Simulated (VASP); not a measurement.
The system is MnRuN2.

```
Mn Ru N
1.0
     3.27501    0.00000    0.00000
     0.00000    3.27501    0.00000
     0.00000    0.00000    4.62063
Mn Ru N
1 1 2
Direct
  0.50000 0.50000 0.00000
  0.00000 0.00000 0.50000
  0.00000 0.00000 0.00000
  0.50000 0.50000 0.50000
```

The cell was built by a generator and needn't be a form met in nature.

| Item | Value |
| --- | --- |
| Program | VASP 6.6.1 |
| Task | relaxation of cell and atoms |
| Functional | PBE |
| Potentials or basis | VASP PAW PBE potentials, release 64 (Mn_pv, Ru_pv, N) |
| Cutoff | 520 eV |
| k mesh | 5 × 5 × 4 |
| Occupations | gaussian, width 0.15 eV |
| Spin | collinear spin, ferromagnetic start |
| Starting moments | [4.0, 1.0, 0.0, 0.0] μB |

At the start: pressure -36.7 GPa; volume 12.39 Å³/atom.

Question: Where does the relaxation end?

Answer: Over 5 steps the energy falls by 217.3 meV/atom and the volume is 9.12 Å³/atom (-26.4 %); space group P4/mmm (No. 123, to 0.05 Å); moment 0.17 μB per cell.

Step by step:
| step | energy change (eV) | largest force (eV/Å) | pressure (GPa) | volume (Å³) |
| --- | --- | --- | --- | --- |
| 1 | 0.0000 | 0.0000 | -36.69 | 49.56 |
| 2 | -0.6320 | 0.0000 | 68.80 | 31.86 |
| 3 | -0.8002 | 0.0000 | -12.88 | 38.19 |
| 4 | -0.8631 | 0.0000 | -3.97 | 36.97 |
| 5 | -0.8691 | 0.0000 | -0.03 | 36.49 |

Final structure:
```
Mn Ru N
1.0
     2.94784    0.00000    0.00000
     0.00000    2.94784    0.00000
     0.00000    0.00000    4.19968
Mn Ru N
1 1 2
Direct
  0.50000 0.50000 0.00000
  0.00000 0.00000 0.50000
  0.00000 0.00000 0.00000
  0.50000 0.50000 0.50000
```

Caveat: the k mesh is coarse (spacing up to 0.38 Å⁻¹), so the values aren't converged; the volume moved by over 15 % at a fixed basis, so the end points are rough; the moment fell far below its start of 4 μB, so a state of higher moment may lie lower in energy.

The PBE cell relaxation behind this (4 atoms in its input) took 93 s (wall time) on one MPI rank of Intel Xeon Platinum 8488C (Sapphire Rapids). Launch command: `mpirun -np 1 vasp_std > vasp.out`. The host was shared with other jobs, which can slow a run.
